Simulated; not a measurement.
A run of the program:

File input:

```
crystal:
  lattice:
    - [3.71868808, 0.0, 0.0]
    - [0.0, 3.71868808, 0.0]
    - [0.0, 0.0, 3.71868808]
  atoms:
    - { symbol: Hg, position: [0.0, 0.0, 0.0] }
    - { symbol: S, position: [0.5, 0.5, 0.5] }
hamiltonian:
  xc: { exchange: pbesol, correlation: pbesol, exx: { coeff: 0.25 } }
  pseudopotentials: { kind: paw }
kpoints:
  mp_grid: { grid: [4, 4, 4] }
scf:
  occupations: { method: fermi_dirac, width: 0.05 }
output:
  forces: true
  stress: true
  eigenvalues: true
```

Hardware: 1 × NVIDIA H100 80GB HBM3 with 2 threads of AMD EPYC 7R13 Processor (Zen 3), on a shared host.

Estimate the wall time of this run.

Wall time 5.7 s on 1 × NVIDIA H100 80GB HBM3 with 2 threads of AMD EPYC 7R13 Processor (Zen 3) (shared host), peak memory 1.4 GiB. Counts: scf iterations 23, plane waves 1021, k points 10, bands 17.
